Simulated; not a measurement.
Settings compared: ThGe₂Pd₂

input.yaml:

```yaml
crystal:
  lattice:
    - [0.0, 4.246525, 0.0]
    - [4.246525, 0.0, 0.0]
    - [2.123262, 2.123262, -5.030514]
  atoms:
    - { symbol: Pd, position: [0.75, 0.25, 0.5] }
    - { symbol: Pd, position: [0.25, 0.75, 0.5] }
    - { symbol: Ge, position: [0.375, 0.375, 0.25] }
    - { symbol: Ge, position: [0.625, 0.625, 0.75] }
    - { symbol: Th, position: [0.0, 0.0, 0.0] }
  symmetry: { tolerance: 0.0003 }
kpoints:
  mp_grid: { grid: [5, 5, 5], shift: [0, 0, 0] }
magnetization:
  spin_polarized: false
scf:
  occupations: { method: fermi_dirac, width: 0.129 }
hamiltonian:
  pseudopotentials: { kind: paw }
  xc: pbe
basis:
  ecutwfc: 420
output:
  forces: true
  stress: true
  eigenvalues: true
  write_density: true
  write_potential: true
  elf: true
  volumetric_format: npy
```

Launch command:

```bash
dft run input.yaml --threads 1 --pin off --max-ram 2560MiB --backend cpu --events-out ev --progress --plain --runs-dir out
```

Origin of the cell: a known structure type with other elements, at an estimated volume, so it need not be a known compound.

Output of this run (shortened):

```
band count auto-derived: 47 (N_el = 76.0; filled up to band 38; 46 by the electrons, moments and atoms)
Pseudopotentials: kind: paw
Pseudopotential: Pd, paw, valence charge 18, recommended cutoff 420 eV (normal), Pd.paw
Pseudopotential: Ge, paw, valence charge 14, recommended cutoff 420 eV (normal), Ge.paw
Pseudopotential: Th, paw, valence charge 12, recommended cutoff 420 eV (normal), Th.paw
Functional definition: PBE
  exchange = pbe_x(kappa = kappa, mu = beta*pi^2/3)
  correlation = pbe_c(beta = beta)
Crystal: 5 atoms, lattice volume = 90.715 Å³
Basis set: ecut = 420 eV, 1737 PW (Γ), exchange–correlation on 60×60×80 points (8 copies of the dense FFT grid, shifted against one another)
Bands: 47, of which v1, the nominal top of the filled ones, is band 38 counted from 1 (37 counted from 0)
Symmetry: 16 space group operations
[… 8 lines left out …]
Initial density: superposition of atomic densities (neutral atoms: chi_scale 0, normalization atom), corrected by the library's trained network
Functional: x = pbe(κ = 0.804, μ = 0.219515), c = pbe(β = 0.066725)
SCF iter   1: F=—  HF=-35773.213437 eV  Δρ=2.45e-3  dr2=4.09e-3
SCF iter   2: F=—  HF=-35773.214259 eV  Δρ=1.27e-3  dr2=6.26e-4
SCF iter   3: F=—  HF=-35773.214499 eV  Δρ=5.90e-4  dr2=2.12e-4
SCF iter   4: F=—  HF=-35773.214544 eV  Δρ=9.60e-5  dr2=7.56e-6
SCF iter   5: F=—  HF=-35773.214545 eV  Δρ=2.90e-5  dr2=6.61e-7
SCF iter   6: F=—  HF=-35773.214545 eV  Δρ=1.33e-5  dr2=1.53e-7
SCF iter   7: F=-35773.214545 eV  HF=-35773.214545 eV  Δρ=4.98e-6  dr2=4.31e-8
SCF 1 converged in 7 iterations: F = -35773.214545 eV  dr2 = 4.31e-8
SCF converged after 7 iterations
Free energy (F): -35773.214545 eV
Harris-Foulkes:  -35773.214545 eV  (|F-HF|=3.19e-8)
Internal energy: -35773.074492 eV  (E = F + TS)
E sigma→0 (E₀):  -35773.144518 eV
Entropy (-TS):   -0.140053 eV (-28.011 meV/atom)
Fermi energy:    17.166979 eV
--- Per-component energies (eV) ---
  E_band       = -449.675673
  E_kinetic    = 1484.508411
  E_local      = -9554.589226  (includes V_loc(G=0)·N_el)
  E_nonlocal   = 1429.368714
  E_hartree    = 4131.545119
  E_xc         = -882.867929
  E_vxc        = -737.633649  (∫ρ·V_xc dr)
  E_paw        = -23590.514304  (= ΣΔE_a)
  E_vpaw       = -1334.435631  (= ΣTr[D̂ρ^β])
  E_aug_tail   = 0.001112  (compensation charges beyond the density's cutoff)
  E_ewald      = -8790.526389
  E_smearing   = -0.140053  (= −TS)
  Σ components = -35773.214545   (vs F -35773.214545, Δ=0.00e0)
--- Forces (eV/Å), atoms counted from 1 ---
  atom   1  Pd    -0.000000    -0.000000     0.000000
  atom   2  Pd     0.000000     0.000000    -0.000000
  atom   3  Ge     0.000000     0.000000     0.994984
  atom   4  Ge    -0.000000    -0.000000    -0.994984
  atom   5  Th    -0.000000    -0.000000     0.000000
  max |Σ_I F_I| component: 0.0 eV/Å
--- Stress (GPa, compression-positive) ---
       10.459139      -0.000000      -0.000000
       -0.000000      10.459139      -0.000000
       -0.000000      -0.000000       8.292569
  P = ⅓ Tr σ = 9.7369 GPa (97.369 kbar)
```

The same input was run again with these changes:

1. `hamiltonian.hubbard` default → { sites: [{ species: Th, l: f, u_eff: 4.0 }], double_counting: fll }; `basis.ecutwfc` 420 → "700 eV"
2. `kpoints.mp_grid.shift` [0, 0, 0] → [0.5, 0.5, 0.5]; `hamiltonian.hubbard` default → { sites: [{ species: Th, l: f, u_eff: 4.0 }], double_counting: fll }
3. `basis.ecutwfc` 420 → "350 eV"; `scf.algorithm` default → direct_min
4. `basis.ecutwfc` 420 → "40 Ry/bohr"; `scf.max_iter` default → 50

```tsv
run	end	SCF iterations	P (GPa)	max force component (eV/Å)	moment (μB)	ΔE(σ→0) (meV/atom)
base	converged	7	9.74	0.995	–	0
1	converged	11	11.13	0.833	–	–
2	converged	11	11.08	0.829	–	–
3	converged	5	9.79	1.000	–	9.18
4	input refused	0	–	–	–	–
```

Energies are compared only where functional, datasets, charge and starting cell are the same.

Not properties of the system: run 3 (too coarse or loose: `basis.ecutwfc` = "350 eV").

Caveats of the base run: no spin-orbit coupling, though heavy elements are present; the k mesh is coarse if the cell is a metal.

Run 2: the k mesh keeps only part of the crystal's symmetry.
Run 3: the cutoff lies below the datasets' advice.

The base run ran for 12 s of wall time on 1 CPU thread(s) of a shared host, from the program's own first density.
